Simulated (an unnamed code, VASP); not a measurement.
# Cross-check of HC6 (C(111) slab, H on both faces) between VASP and the unnamed code

Wanted: the spread between two codes on one cell, functional and k mesh. The cell is taken from a series of runs on this material, whose earlier steps may have relaxed, scaled, displaced or heated it; both programs get it as it stands.

Program: the unnamed code. Level of theory: plane waves, with VASP 6.6.1 beside it; PBEsol. Results are calculated unless marked as measured.

## Step 1: Starting point

The cell holds 224 atoms: 192 C and 32 H. Cell: a = 10.089 Å, b = 10.089 Å, c = 24.992 Å, α = 90.0°, β = 90.0°, γ = 120.0°. It derives from C (diamond-structure). As first built, before any earlier steps moved the atoms or strained the cell (in the runner's words): diamond-structure C (a = 3.567 A), (111) slab of 12 atomic planes, 4 x 4 surface cells, H on the broken bonds of both faces; displaced by a Gaussian of 0.02 A. Vacuum lies along c.

## Step 2: VASP: single point, PBEsol

A single point takes one fixed geometry, so differences don't come from the geometry; what else differs is listed under the comparison.

Lines of VASP's logs that name or quote its potential files are left out.

The input, INCAR:

```
SYSTEM = HC6
PREC = Accurate
ENCUT = 520
EDIFF = 1E-06
NELM = 120
ISMEAR = -1
SIGMA = 0.05
LREAL = Auto
ALGO = Normal
GGA = PS
NBANDS = 556
LORBIT = 11
LWAVE = .FALSE.
LCHARG = .FALSE.
ISIF = 2
LASPH = .TRUE.
GGA_COMPAT = .FALSE.
EFERMI = MIDGAP
```

The input, POSCAR:

```
HC6
1.0
   10.0890000000      0.0000000000      0.0000000000
   -5.0445000000      8.7373300000      0.0000000000
    0.0000000000      0.0000000000     24.9918900000
C H
192 32
Direct
    0.3322100000      0.9171500000      0.3051400000
    0.2500400000      0.0001800000      0.2849300000
    0.1624300000      0.8296300000      0.3865500000
    0.3321700000      0.9138900000      0.3672400000
    0.2534600000      0.0013900000      0.4688400000
    0.1670400000      0.8350900000      0.4486100000
    0.3330500000      0.9179300000      0.5529200000
    0.2466400000      0.0001100000      0.5305000000
    0.1651000000      0.8337300000      0.6320200000
    0.3282200000      0.9147000000      0.6137000000
    0.2529300000      0.0023400000      0.7169000000
    0.1724000000      0.8349100000      0.6957700000
    0.3309400000      0.6646100000      0.3046300000
    0.2484900000      0.7502200000      0.2832600000
    0.1656700000      0.5823600000      0.3861700000
    0.3379500000      0.6685900000      0.3666700000
    0.2488700000      0.7498600000      0.4704400000
    0.1696500000      0.5838400000      0.4492800000
    0.3359100000      0.6694200000      0.5509700000
    0.2506300000      0.7486400000      0.5311000000
    0.1682600000      0.5899800000      0.6331400000
    0.3345000000      0.6694200000      0.6139100000
    0.2519000000      0.7499700000      0.7163000000
    0.1690700000      0.5838500000      0.6951800000
    0.5781000000      0.9170600000      0.3037000000
    0.4998900000      0.9987300000      0.2820200000
    0.4161000000      0.8306300000      0.3856000000
    0.5854300000      0.9167400000      0.3663300000
    0.5013400000      0.0003900000      0.4687600000
    0.4158900000      0.8368500000      0.4489500000
[... 188 atom lines left out ...]
    0.7471100000      0.2475500000      0.2401200000
    0.7499000000      0.2496300000      0.7607700000
    0.0015100000      0.4962000000      0.2394100000
    0.9964800000      0.4976600000      0.7605800000
    0.9987900000      0.2483300000      0.2396100000
    0.9988500000      0.2490300000      0.7598900000
```

The input, KPOINTS:

```
Automatic mesh
0
Gamma
1 1 1
0 0 0
```

The projector-augmented-wave data sets are C and H (PBE family, release 64).

Launch:

```sh
$ export OMP_NUM_THREADS=3
$ mpirun -np 1 vasp_gam
```

Numbers of over 12 decimals in the logs are rounded to 6 here.

The program printed:

```text
[banner, memory and clock lines left out]
running    1 mpi-ranks, on    1 nodes
[...]
Offloading initialized ...    1 GPUs detected
[...]
|                                                                             |
|               ----> ADVICE to this user running VASP <----                  |
|                                                                             |
|     You enforced a specific xc type in the INCAR file but a different       |
|     [... a line on the potential file left out ...]
|     I HOPE YOU KNOW WHAT YOU ARE DOING!                                     |
|                                                                             |

 LDA part: xc-table for (Slater+PW92), standard interpolation
 POSCAR, INCAR and KPOINTS ok, starting setup
[...]
entering main loop
       N       E                     dE             d eps       ncg     rms          rms(c)
DAV:   1     0.763983445260E+04    0.76398E+04   -0.43770E+05  1128   0.140E+03
DAV:   2    -0.106506347657E+04   -0.87049E+04   -0.81120E+04  1680   0.347E+02
DAV:   3    -0.200179730155E+04   -0.93673E+03   -0.92401E+03  1376   0.115E+02
DAV:   4    -0.203590233886E+04   -0.34105E+02   -0.33997E+02  1504   0.236E+01
[...]
DAV:  22    -0.194979002815E+04   -0.71092E-05   -0.30865E-07   984   0.646E-04    0.339E-04
DAV:  23    -0.194979003083E+04   -0.26839E-05   -0.13744E-07   904   0.371E-04    0.133E-04
DAV:  24    -0.194979003111E+04   -0.27928E-06   -0.31084E-08   960   0.224E-04
   1 F= -.19497900E+04 E0= -.19497900E+04  d E =-.465502E-10
```

From OUTCAR (step 2):

```text
  FREE ENERGIE OF THE ION-ELECTRON SYSTEM (eV)
  ---------------------------------------------------
  free  energy   TOTEN  =     -1949.7900311133 eV

  energy  without entropy=    -1949.7900311132  energy(sigma->0) =    -1949.79003111
```

## Step 3: unnamed code: single point, PBEsol

The unnamed code runs on its default PAW (the set named soft_2) files.

The same cell, functional, mesh and smearing now go to the unnamed code, which takes its cutoff from its data sets.

The input, input.yaml:

```yaml
crystal:
  lattice:
    - [10.089, 0.0, 0.0]
    - [-5.0445, 8.73733, 0.0]
    - [0.0, 0.0, 24.99189]
  atoms:
    - { symbol: C, position: [0.33221, 0.91715, 0.30514] }
    - { symbol: C, position: [0.25004, 0.00018, 0.28493] }
    - { symbol: C, position: [0.16243, 0.82963, 0.38655] }
    - { symbol: C, position: [0.33217, 0.91389, 0.36724] }
    - { symbol: C, position: [0.25346, 0.00139, 0.46884] }
    - { symbol: C, position: [0.16704, 0.83509, 0.44861] }
    - { symbol: C, position: [0.33305, 0.91793, 0.55292] }
    - { symbol: C, position: [0.24664, 0.00011, 0.5305] }
    - { symbol: C, position: [0.1651, 0.83373, 0.63202] }
    - { symbol: C, position: [0.32822, 0.9147, 0.6137] }
    - { symbol: C, position: [0.25293, 0.00234, 0.7169] }
    - { symbol: C, position: [0.1724, 0.83491, 0.69577] }
    - { symbol: C, position: [0.33094, 0.66461, 0.30463] }
    - { symbol: C, position: [0.24849, 0.75022, 0.28326] }
    - { symbol: C, position: [0.16567, 0.58236, 0.38617] }
    - { symbol: C, position: [0.33795, 0.66859, 0.36667] }
    - { symbol: C, position: [0.24887, 0.74986, 0.47044] }
    - { symbol: C, position: [0.16965, 0.58384, 0.44928] }
    - { symbol: C, position: [0.33591, 0.66942, 0.55097] }
    - { symbol: C, position: [0.25063, 0.74864, 0.5311] }
    - { symbol: C, position: [0.16826, 0.58998, 0.63314] }
    - { symbol: C, position: [0.3345, 0.66942, 0.61391] }
    - { symbol: C, position: [0.2519, 0.74997, 0.7163] }
    - { symbol: C, position: [0.16907, 0.58385, 0.69518] }
    - { symbol: C, position: [0.5781, 0.91706, 0.3037] }
    - { symbol: C, position: [0.49989, 0.99873, 0.28202] }
    - { symbol: C, position: [0.4161, 0.83063, 0.3856] }
    - { symbol: C, position: [0.58543, 0.91674, 0.36633] }
    - { symbol: C, position: [0.50134, 0.00039, 0.46876] }
    - { symbol: C, position: [0.41589, 0.83685, 0.44895] }
[... 188 atom lines left out ...]
    - { symbol: H, position: [0.74711, 0.24755, 0.24012] }
    - { symbol: H, position: [0.7499, 0.24963, 0.76077] }
    - { symbol: H, position: [0.00151, 0.4962, 0.23941] }
    - { symbol: H, position: [0.99648, 0.49766, 0.76058] }
    - { symbol: H, position: [0.99879, 0.24833, 0.23961] }
    - { symbol: H, position: [0.99885, 0.24903, 0.75989] }
kpoints:
  mp_grid: { grid: [1, 1, 1] }
hamiltonian:
  xc: pbesol
scf:
  occupations: { method: fermi_dirac, width: 0.05 }
output:
  forces: true
```

Launch:

```sh
$ dft run input.yaml --threads 4 --pin off --max-ram 15872MiB --backend cpu --events-out ev --progress --plain --runs-dir out
```

The program printed:

```text
Engine: dft, x86_64-unknown-linux-gnu
Pseudopotentials: kind: paw
Pseudopotential: C, paw, valence charge 4, recommended cutoff 420 eV (normal), C.paw
Pseudopotential: H, paw, valence charge 1, recommended cutoff 420 eV (normal), H.paw
Functional definition: PBEsol
  exchange = pbesol_x
  correlation = pbesol_c
Crystal: 224 atoms, lattice volume = 2203.058 Å³
Basis set: ecut = 420 eV, 43055 PW (Γ), exchange–correlation on 144×144×360 points (8 copies of the dense FFT grid, shifted against one another)
Bands: 624, of which v1, the nominal top of the filled ones, is band 400 counted from 1 (399 counted from 0)
Symmetry: 1 space group operations
Space group: P1 (ITA 1), of the structure as read, at distance tolerance 1.3e-4 Å
k-points: 1
Non-local potential: C, projectors of the file, l = 0: 2, l = 1: 2, l = 2: 1
Non-local potential: H, projectors of the file, l = 0: 2, l = 1: 1
PAW form: soft (Blöchl's): semilocal exchange-correlation on the pseudo side does not see the compensation charge
PAW frozen core: C, regenerated for the run's functional, and the local potential with it (the file was generated under x = pbe(κ = 0.804, μ = 0.219515), c = pbe(β = 0.066725))
PAW one-centre angular grid: C, 110 points (default); XC on 64 Gauss nodes
PAW one-centre angular grid: H, 110 points (default); XC on 64 Gauss nodes
Initial density: superposition of atomic densities (neutral atoms: chi_scale 0, normalization atom), corrected by the library's trained network
Initial wavefunctions: pseudopotential atomic-orbital guess
Functional: x = pbesol(κ = 0.804, μ = 0.123457), c = pbesol(β = 0.046)
SCF iter   1: F=—  HF=-47857.455739 eV  |F-HF|=—  |Δ(HF+E_count)|=         —  Δρ=4.19e-3  dr2=1.79e0  ethr=1.77e-3  ⟨swp⟩=10.0  Hψ=3181  notcnv=0  defer=184
preconditioner: auto → Resta (q_TF=auto, 2.304 Å⁻¹)  ε∞=2.9  [insulator: Δε(μ)=3.178 eV  Ē_g=16.294 eV  σ=0.050 eV  W_gap=1.00  n_scr=474 (ndim 8)  ℏωp=22.4 eV  f_vac=0.413  D(μ)=0.00/eV (n_scr^D=0)  ε∞_Penn≈2.9  vacuum switching on, ρ_ref=1.9e-2 e/Å³]
SCF iter   2: F=—  HF=-47857.173463 eV  |F-HF|=—  |Δ(HF+E_count)|=   2.82e-1  Δρ=2.88e-3  dr2=1.44e-1  ethr=2.24e-4  ⟨swp⟩=3.0  Hψ=1126  notcnv=0  defer=216
SCF iter   3: F=—  HF=-47857.168228 eV  |F-HF|=—  |Δ(HF+E_count)|=   5.23e-3  Δρ=1.26e-3  dr2=3.20e-2  ethr=1.80e-5  ⟨swp⟩=2.0  Hψ=584  notcnv=0  defer=56
automatic band count: iteration 3 solves 464 bands in place of 624: the levels show a gap, and the empty bands left out lie too high to hold charge; the band table lists the bands solved (type scf.n_extra_bands for more)
SCF iter   4: F=—  HF=-47857.172392 eV  |F-HF|=—  |Δ(HF+E_count)|=   4.16e-3  Δρ=2.02e-4  dr2=8.60e-4  ethr=3.99e-6  ⟨swp⟩=9.0  Hψ=1399  notcnv=0  defer=49
SCF iter   5: F=—  HF=-47857.172759 eV  |F-HF|=—  |Δ(HF+E_count)|=   3.67e-4  Δρ=7.30e-5  dr2=1.09e-4  ethr=1.08e-7  ⟨swp⟩=3.0  Hψ=783  notcnv=0  defer=49
SCF iter   6: F=—  HF=-47857.172855 eV  |F-HF|=—  |Δ(HF+E_count)|=   9.62e-5  Δρ=3.02e-5  dr2=1.78e-5  ethr=1.36e-8  ⟨swp⟩=3.0  Hψ=816  notcnv=0  defer=49
SCF iter   7: F=—  HF=-47857.172741 eV  |F-HF|=—  |Δ(HF+E_count)|=   1.14e-4  Δρ=8.56e-6  dr2=1.20e-6  ethr=2.23e-9  ⟨swp⟩=2.0  Hψ=863  notcnv=0  defer=49
SCF iter   8: F=—  HF=-47857.172741 eV  |F-HF|=—  |Δ(HF+E_count)|=   1.32e-7  Δρ=3.09e-6  dr2=2.01e-7  ethr=1.50e-10  ⟨swp⟩=3.0  Hψ=1186  notcnv=0  defer=49
SCF iter   9: F=-47857.172741 eV  HF=-47857.172741 eV  |F-HF|=6.61e-9  |Δ(HF+E_count)|=   1.00e-8  Δρ=8.09e-7  dr2=1.31e-8  ethr=1.25e-11  ⟨swp⟩=4.0  Hψ=1496  notcnv=0
SCF 1 converged in 9 iterations: F = -47857.172741 eV  dr2 = 1.31e-8
  greatest PAW one-centre occupation: 0.654 electrons in one spin orbital (limit 2), on the C atom at site 22 (counted from 0), in its partial waves of l = 0
SCF converged after 9 iterations
Free energy (F): -47857.172741 eV
Harris-Foulkes:  -47857.172741 eV  (|F-HF|=6.61e-9)
Internal energy: -47857.172741 eV  (E = F + TS)
E sigma→0 (E₀):  -47857.172741 eV
Fermi energy:    6.348922 eV
--- Per-component energies (eV) ---
  E_band       = -2954.346876
  E_kinetic    = 18117.132212
  E_local      = -658087.759672  (includes V_loc(G=0)·N_el)
  E_nonlocal   = 5180.948733
  E_hartree    = 322540.773618
  E_xc         = -9557.861149
  E_vxc        = -11915.233010  (∫ρ·V_xc dr)
  E_paw        = -18326.725919  (= ΣΔE_a)
  E_vpaw       = -1330.937661  (= ΣTr[D̂ρ^β])
  E_aug_tail   = -0.040975  (compensation charges beyond the density's cutoff)
  E_ewald      = 292272.309113
  E_core_change = 4.051297  (= ΣΔE_core)
  E_smearing   = -0.000000  (= −TS)
  E_closure    = -0.000000  (closes the sum)
  Σ components = -47857.172741   (vs F -47857.172741, Δ=0.00e0)
--- Forces (eV/Å), atoms counted from 1 ---
  atom   1  C      0.33256937    -0.57088335    -1.69702754
  atom   2  C     -0.23031894    -0.21721475    -0.20176735
  atom   3  C      1.07580186     1.37112839     0.06850564
[...]
atom  60  C     -0.27415766     1.74739151     0.96437074
  atom  61  C      1.04664906    -0.81311284    -1.79214922
  atom  62  C     -1.17009210     0.28170186     1.53870741
  atom  63  C     -1.41253124    -0.70506613     0.52435078
  atom  64  C      0.70856173     0.15255137    -1.41825128
  atom  65  C     -0.32338995    -0.48915227     0.30807580
  atom  66  C     -0.28343722     1.93363382    -0.18764088
  atom  67  C     -1.82823026     0.06322239    -0.04577638
  atom  68  C      1.61536687     0.93341622    -0.35372764
  atom  69  C     -1.35548440     0.55017831     0.11413170
  atom  70  C      2.27812367     0.13959058    -0.01576577
  atom  71  C      0.39673436    -0.21994525    -1.80378616
  atom  72  C      0.01455906     0.87950710     0.11661143
  atom  73  C     -2.77587437     0.05790529     0.87431054
  atom  74  C      1.00833862    -0.86753624     1.68655603
  atom  75  C     -2.16912829    -0.38236818    -0.10822184
  atom  76  C      0.70469965    -0.33123726     1.00598185
  atom  77  C     -0.12455688    -0.13193974     1.10674496
  atom  78  C      2.03573790     0.14599739    -0.46311565
  atom  79  C     -0.85985935    -0.48738076     0.61310109
  atom  80  C     -0.75578638     0.13096429     0.12270904
[...]
atom 217  H      0.04856130    -0.24595527    -0.43767395
  atom 218  H      0.05073604    -0.18925183     0.25442309
  atom 219  H      0.17143946    -0.00037021    -2.14677227
  atom 220  H     -0.13010496     0.02009073    -0.12220833
  atom 221  H      0.05277237     0.24281871     0.30915294
  atom 222  H      0.13035155     0.28121767     0.32667144
  atom 223  H      0.02952724     0.19360972    -0.29004021
  atom 224  H     -0.03755223    -0.11613456     1.90654067
  max |Σ_I F_I| component: 6.78e-6 eV/Å
```

It took 40 s on 4 threads of Intel Xeon Platinum 8259CL at 2.50GHz (Skylake/Cascade Lake), shared host; peak memory 3.6 GiB.

## Step 4: Differences

Known differences besides the potentials themselves: the cutoff is 420 eV in the unnamed code and 520 eV in VASP (PREC = Accurate, projectors in real space); the unnamed code makes its cores anew for this functional, VASP keeps those of its PBE data sets. Total energies have different zeros and are not compared.

Compared:

| quantity | unnamed code | VASP | difference |
| --- | --- | --- | --- |
| gap on the k mesh (eV) | 2.572 | 2.578 | -0.006 |

Forces on 10 of the 224 atoms, those with the largest forces and the largest differences (eV/Å; atoms numbered as in POSCAR):

| atom | unnamed code x, y, z | VASP x, y, z |
| --- | --- | --- |
| C26 | -1.004, 0.785, 3.848 | -1.021, 0.803, 3.836 |
| C35 | -0.202, -0.134, -4.122 | -0.200, -0.136, -4.112 |
| C50 | -1.052, 0.091, 3.938 | -1.067, 0.088, 3.926 |
| C105 | 3.451, -1.986, 1.796 | 3.471, -1.998, 1.808 |
| C143 | -2.108, -0.075, -3.246 | -2.116, -0.075, -3.238 |
| C158 | -0.664, 0.190, 3.807 | -0.668, 0.187, 3.801 |
| C191 | 0.374, -0.198, -3.543 | 0.386, -0.197, -3.534 |
| H207 | -0.048, 0.103, -0.583 | -0.047, 0.102, -0.621 |
| H210 | 0.321, 0.135, 0.402 | 0.319, 0.135, 0.440 |
| H218 | 0.051, -0.189, 0.254 | 0.049, -0.187, 0.293 |

The forces differ by 11 meV/Å r.m.s., which is 1.0 % of the r.m.s. force of 1.023 eV/Å (both taken over all components). A gap on the mesh is an upper bound, since the band edges may lie between its points. Where the cell holds vacuum, a pressure given here is an average over it and none of the material.

## Step 5: What came out

* r.m.s. force difference (single point, PBEsol): 1.0 % of the r.m.s. force

The r.m.s. force difference is 1.0 % of the r.m.s. force (single point, PBEsol), within the 3 % picked in this series as the mark of a large difference. How closely two codes agree says nothing of how well the functional describes the real material.

[Lines on the potential files, build, host, timing and source positions are cut from VASP's logs without a mark.]

[Logs are printed without paths, hosts, clocks, repeated set-up lines and the standing remarks that a program may print on its own settings, such as how far it seeks lower states.]

[Hosts, paths, dates, database ids (printed as entryN), source tags and the programs' standing remarks are cut or masked in the printed files.]

[VASP runs that did not converge can be left out without a line of their own.]
